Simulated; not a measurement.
HfTe2 as a 1T monolayer was relaxed with 5 functionals, cell and atoms free, the symmetry of the start kept (meshes: PBE 6×6×1, r2SCAN 6×6×1, PBEsol 6×6×1, LDA 6×6×1, HSE06 6×6×1). All values are calculated for a non-magnetic cell, which may be hypothetical.

The PBEsol result:
```
Hf Te
1.0
     3.89599    0.00000    0.00000
    -1.94800    3.37403    0.00000
     0.00000    0.00000   31.35191
Hf Te
1 2
Direct
  0.00000 0.00000 0.28706
  0.33333 0.66667 0.34358
  0.66667 0.33333 0.23055
```
The sheet repeats along a and b alone.

In-plane lattice: a = 3.896 Å, b = 3.896 Å, γ = 120.0°; thickness between the outer nuclei 3.54 Å. Hf has 6 Te at 2.86 Å; Te has 3 Hf at 2.86 Å.

Task: Order the functionals by the relaxed area, smallest first.
A. PBE
B. HSE06
C. PBEsol
D. LDA
E. r2SCAN

Result: D (4.30 Å²/atom), C (4.38 Å²/atom), A (4.55 Å²/atom), B (4.66 Å²/atom), E (4.69 Å²/atom).

Task: What lattice does PBE give?

Result: a = 3.968 Å; the area differs by +3.7 % from PBEsol's. Hf has 6 Te at 2.90 Å; Te has 3 Hf at 2.90 Å.

Task: How does the cell change with HSE06?

Result: a = 4.016 Å; the area differs by +6.3 % from PBEsol's. Around Hf lie 6 Te at 2.89 Å; around Te lie 3 Hf at 2.89 Å.

Task: Held at the r2SCAN cell, what mean stress do LDA and PBE find, and does its sign point to their own minimum?

Result: Yes. LDA -3.15 N/m, and its relaxed area is -8.3 % from r2SCAN's; PBE -0.20 N/m, and its relaxed area is -3.0 % from r2SCAN's. Compression counts positive, so a positive stress asks for a larger cell.

The cell is metallic with PBE, PBEsol, LDA, and these meshes limit the relaxed cells of a metal. A gap that a hybrid shows on its coarser mesh alone may close between the points.

No spin-orbit coupling is included; it can move band edges with weight on the heavy atoms by tenths of an eV.

The meshes of the hybrids are coarse, so their gaps aren't converged to the digits shown.

Wall times with 3 atoms in the input: LDA single point, 5.9 s; PBEsol relaxation, 9.4 s; PBE band structure, 11 s; LDA relaxation, 12 s; PBE relaxation, 27 s; r2SCAN relaxation, 60 s; HSE06 relaxation, 9 min. They ran on 4 threads of AMD EPYC 7R43 (Zen 3). Launch command: `dft run input.yaml --threads 4 --pin off --max-ram 7372MiB --backend cpu --events-out ev --progress --plain --runs-dir out`. Each time covers all that its run computed. The hosts were shared, so the times are rough. The program was a development build.
